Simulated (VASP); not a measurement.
# HfO2 (Fm-3m) in VASP: a series of runs, part 2 of 2

VASP 6.6.1.

## 6. Electrostatic potential, r2SCAN

This run uses another cell than the first one, of 10.87 Å³/atom, 1.025 times its volume.

The input, INCAR:

```
ALGO = Normal
EDIFF = 1E-7
ENCUT = 520
ISIF = 2
ISMEAR = 0
KPAR = 4
LASPH = T
LCHARG = T
LMIXTAU = T
LREAL = F
LVHAR = T
LWAVE = F
METAGGA = R2SCAN
NELM = 80
PREC = Accurate
SIGMA = 0.02
```

The input, KPOINTS:

```
k-points
0
Gamma
  10 10 10
```

The input, POSCAR:

```
HfO2                                    
1.0
    0.0000000000      2.5356599433      2.5356599433
    2.5356599433     -0.0000000000      2.5356599433
    2.5356599433      2.5356599433      0.0000000000
  Hf              O             
     1     2
Direct
     0.0000000000000000    0.0000000000000000    0.0000000000000000
     0.2500000000000000    0.2500000000000000    0.2500000000000000
     0.7500000000000000    0.7500000000000000    0.7500000000000000
```

Potentials or basis: VASP PAW PBE potentials, release 64 (Hf_pv, O).

On the command line:

```sh
$ cat potpaw_PBE.64/Hf_pv/POTCAR potpaw_PBE.64/O/POTCAR > POTCAR
$ mpirun -np 4 vasp_std > vasp.out
```

OUTCAR:

```text
EDIFF = 1E-7
   ENCUT = 520
   ISIF = 2
   ISMEAR = 0
   LASPH = T
   LREAL = F
   METAGGA = R2SCAN
   NELM = 80
   PREC = Accurate

 ion  position               nearest neighbor table
   1  0.000  0.000  0.000-   3 2.20   3 2.20   3 2.20   2 2.20   3 2.20   2 2.20   2 2.20   2 2.20

   2  0.250  0.250  0.250-   1 2.20   1 2.20   1 2.20   1 2.20
   3  0.750  0.750  0.750-   1 2.20   1 2.20   1 2.20   1 2.20

  LATTYP: Found a face centered cubic cell.
 ALAT       =     5.0713198866

  Lattice vectors:

 A1 = (   0.0000000000,   2.5356599433,   2.5356599433)
 A2 = (   2.5356599433,   0.0000000000,   2.5356599433)
 A3 = (   2.5356599433,   2.5356599433,   0.0000000000)

Analysis of symmetry for initial positions (statically):
=====================================================================
 Subroutine PRICEL returns:
 Original cell was already a primitive cell.

 Routine SETGRP: Setting up the symmetry group for a
 face centered cubic supercell.

 Subroutine GETGRP returns: Found 48 space group operations
 (whereof 48 operations were pure point group operations)
 out of a pool of 48 trial point group operations.

The static configuration has the point symmetry O_h .

Analysis of symmetry for dynamics (positions and initial velocities):
=====================================================================
 Subroutine PRICEL returns:
 Original cell was already a primitive cell.

 Routine SETGRP: Setting up the symmetry group for a
 face centered cubic supercell.

 Subroutine GETGRP returns: Found 48 space group operations
 (whereof 48 operations were pure point group operations)
 out of a pool of 48 trial point group operations.

The dynamic configuration has the point symmetry O_h .

 Subroutine INISYM returns: Found 48 space group operations
 (whereof 48 operations are pure point group operations),
 and found     1 'primitive' translations

----------------------------------------------------------------------------------------

                                     Primitive cell

  volume of cell :      32.6064

  direct lattice vectors                    reciprocal lattice vectors
     0.000000000  2.535659943  2.535659943    -0.197187324  0.197187324  0.197187324
     2.535659943  0.000000000  2.535659943     0.197187324 -0.197187324  0.197187324
     2.535659943  2.535659943  0.000000000     0.197187324  0.197187324 -0.197187324

  length of vectors
     3.585964681  3.585964681  3.585964681     0.341538465  0.341538465  0.341538465

  position of ions in fractional coordinates (direct lattice)
     0.000000000  0.000000000  0.000000000
     0.250000000  0.250000000  0.250000000
     0.750000000  0.750000000  0.750000000

  ion indices of the primitive-cell ions
   primitive index   ion index
                 1           1
                 2           2
                 3           3

----------------------------------------------------------------------------------------

 KPOINTS: k-points

Automatic generation of k-mesh.
 Grid dimensions read from file:
 generate k-points for:   10   10   10

[... 45 lines left out ...]
   k-points           NKPTS =     47   k-points in BZ     NKDIM =     47   number of bands    NBANDS=     15
   number of dos      NEDOS =    301   number of ions     NIONS =      3
   total plane-waves  NPLWV =  21952
   dimension x,y,z NGX =    28 NGY =   28 NGZ =   28
   dimension x,y,z NGXF=    56 NGYF=   56 NGZF=   56
   ions per type =               1   2
   NGX,Y,Z   is equivalent  to a cutoff of  12.98, 12.98, 12.98 a.u.
   NGXF,Y,Z  is equivalent  to a cutoff of  25.96, 25.96, 25.96 a.u.
 SYSTEM =  unknown system
   PREC   = accura    normal or accurate (medium, high low for compatibility)
   ISTART =      0    job   : 0-new  1-cont  2-samecut
   ICHARG =      2    charge: 1-file 2-atom 10-const
   ISPIN  =      1    spin polarized calculation?
   LNONCOLLINEAR =      F non collinear calculations
   LSORBIT =      F    spin-orbit coupling
   LASPH  =      T    aspherical Exc in radial PAW
   ENCUT  =  520.0 eV  38.22 Ry    6.18 a.u.   6.67  6.67  6.67*2*pi/ulx,y,z
   NELM   =     80;   NELMIN=  2; NELMDL= -5     # of ELM steps
   EDIFF  = 0.1E-06   stopping-criterion for ELM
   LREAL  =      F    real-space projection
   EDIFFG = 0.1E-05   stopping-criterion for IOM
   NSW    =      0    number of steps for IOM
   IBRION =     -1    ionic relax: 0-MD 1-quasi-New 2-CG
   NFREE  =      0    steps in history (QN), initial steepest desc. (CG)
   ISIF   =      2    stress and relaxation
   ISYM   =      2    0-nonsym 1-usesym 2-fastsym
   POTIM  = 0.5000    time-step for ionic-motion
   TEBEG  =    0.0;   TEEND  =   0.0 temperature during run
   PSTRESS=    0.0 pullay stress
   NELECT =      22.0000    total number of electrons
   NUPDOWN=      -1.0000    fix difference up-down
   EMIN   =  10.00;   EMAX   =-10.00  energy-range for DOS
   EFERMI =   0.00;   METHOD = LEGACY
   ISMEAR =     0;   SIGMA  =   0.02  broadening in eV -4-tet -1-fermi 0-gaus
   EFERMI_NEDOS =   21; number of points for ismear=-14 and -15
   IALGO  =     38    algorithm
   IMIX   =      4    mixing-type and parameters
     AMIX     =   0.40;   BMIX     =  1.00
     AMIX_MAG =   1.60;   BMIX_MAG =  1.00
  volume/ion in A,a.u.               =      10.87        73.35
  Fermi-wavevector in a.u.,A,eV,Ry     =   1.435869  2.713398 28.051387  2.061719
  Thomas-Fermi vector in A             =   2.555120
   LORBIT       =      0    0 simple, 1 ext, 2 COOP (PROOUT), +10 PAW based schemes
   METAGGA = R2SCAN    functional components
   LHFCALC =     F    Hartree Fock is set to
   AEXX    =    0.0000 exact exchange contribution
   IVDW    =     0    specifies the selected vdW correction
   LEPSILON=     F    determine dielectric tensor
   LRPA    =     F    only Hartree local field effects (RPA)
 non-spin polarized calculation
 Gauss-broadening in eV      SIGMA  =   0.02
  energy-cutoff  :      520.00
  volume of cell :       32.61
 maximum number of plane-waves:       903
   NGX = 13   NGY = 13   NGZ = 13

 number of electron      21.9999991 magnetization

 Free energy of the ion-electron system (eV)
  ---------------------------------------------------
  ext. energy  EPLUGINS =         0.00000000
  ---------------------------------------------------
  free energy    TOTEN  =       -68.54027322 eV

  energy without entropy =      -68.54027322  energy(sigma->0) =      -68.54027322

 E-fermi :   4.0423     XC(G=0): -12.5735

 val. band max:        3.9041188859   @ k =   0.5000   0.5000   0.0000
 cond. band min:       8.1959387560   @ k =   0.5000   0.5000   0.0000
 fundamental gap:      4.2918198701
 Fermi energy:         4.0423077239

 k-point     1 :       0.0000    0.0000    0.0000
  band No.  band energies     occupation
      1     -26.7595      2.00000
      2     -26.7594      2.00000
      3     -26.7594      2.00000
      4     -15.8199      2.00000
      5     -12.8215      2.00000
      6      -1.5316      2.00000
      7      -1.5315      2.00000
      8      -1.5315      2.00000
      9       3.2678      2.00000
     10       3.2678      2.00000
     11       3.2678      2.00000
     12       8.3045      0.00000
     13       8.3046      0.00000
     14      10.3618      0.00000
[... 401 lines left out ...]
      2     -26.8697      2.00000
      3     -26.8525      2.00000
      4     -14.1812      2.00000
      5     -13.8633      2.00000
      6      -1.5820      2.00000
      7      -0.2895      2.00000
      8      -0.2806      2.00000
      9       2.4388      2.00000
     10       2.7570      2.00000
     11       2.7795      2.00000
     12       8.6769      0.00000
     13       9.4877      0.00000
     14      12.1346      0.00000
     15      12.5640      0.00000

 [... further k-points ...]

------------------------ aborting loop because EDIFF is reached ----------------------------------------

  FORCE on cell =-STRESS in cart. coord.  units (eV):
  Direction    XX          YY          ZZ          XY          YZ          ZX
  --------------------------------------------------------------------------------------
  -------------------------------------------------------------------------------------
  Total       -1.2099537     -1.2099537     -1.2099537     -0.0000000      0.0000000      0.0000000
  in kB      -59.4533485    -59.4533485    -59.4533485     -0.0000000      0.0000000      0.0000000
  external PRESSURE =     -59.4533485 kB  Pullay stress =       0.0000000 kB

 VOLUME and BASIS-vectors are now :
 -----------------------------------------------------------------------------
  energy-cutoff  :      520.00
  volume of cell :       32.61
      direct lattice vectors                 reciprocal lattice vectors
     0.000000000  2.535659943  2.535659943    -0.197187324  0.197187324  0.197187324
     2.535659943  0.000000000  2.535659943     0.197187324 -0.197187324  0.197187324
     2.535659943  2.535659943  0.000000000     0.197187324  0.197187324 -0.197187324

 POSITION                                       TOTAL-FORCE (eV/Angst)
 -----------------------------------------------------------------------------------
      0.00000      0.00000      0.00000        -0.000000     -0.000000     -0.000000
      1.26783      1.26783      1.26783         0.000000      0.000000      0.000000
      3.80349      3.80349      3.80349        -0.000000     -0.000000     -0.000000
 -----------------------------------------------------------------------------------
    total drift:                                0.000000      0.000000      0.000000

  FREE ENERGIE OF THE ION-ELECTRON SYSTEM (eV)
  ---------------------------------------------------
  free  energy   TOTEN  =       -68.5402732206 eV

  energy  without entropy=      -68.5402732206  energy(sigma->0) =      -68.54027322
```

Wall time 25 s (4 MPI ranks of Intel Xeon 6975P-C (Granite Rapids), shared host); peak memory 0.16 GiB.

Results:

| Quantity | Value |
| --- | --- |
| Free energy | -68.5403 eV |
| Pressure | -5.9 GPa |
| Band gap on the k mesh | 4.29 eV, direct |

Caveat: the PAW data sets were made with another functional, which shifts forces and pressure a little; spin-orbit coupling is left out, which moves the levels of the heavy elements.

## 7. Overview

```csv
task,level,spin,cell,k mesh,cutoff (eV),grid for exact exchange (PRECFOCK),screening parameter,gap on the mesh (eV),pressure (GPa)
relaxation of cell and atoms,PBE,off,relaxed,10 × 10 × 10,600,-,-,3.80,-0.1
electrostatic potential,PBE,off,"Fm-3m, 10.87 Å³/atom",10 × 10 × 10,520,-,-,3.80,0.2
electrostatic potential,PBE,"non-collinear, zero start, SOC","Fm-3m, 10.87 Å³/atom",10 × 10 × 10,520,-,-,-,0.3
electrostatic potential,HSE06,off,"Fm-3m, 10.87 Å³/atom",8 × 8 × 8,520,Fast,0.2 1/A,5.36,-7.2
electrostatic potential,r2SCAN,off,"Fm-3m, 10.87 Å³/atom",10 × 10 × 10,520,-,-,4.29,-5.9
```

Alike in all rows: potentials or basis VASP PAW PBE potentials, release 64 (Hf_pv, O); smearing gaussian 0.02 eV.

On the cell as given the gap runs from 3.80 eV (PBE) to 5.36 eV (HSE06); the meshes differ, which moves gaps too. The pressure there spans -7.2 GPa (HSE06) to 0.3 GPa (PBE); a positive pressure means that this level wants a larger cell, a negative one a smaller.

Caveats: spin-orbit coupling is left out, which moves the levels of the heavy elements (some runs); the PAW data sets were made with another functional, which shifts forces and pressure a little (some runs).

Absolute energies hang on the potentials; compare differences alone.
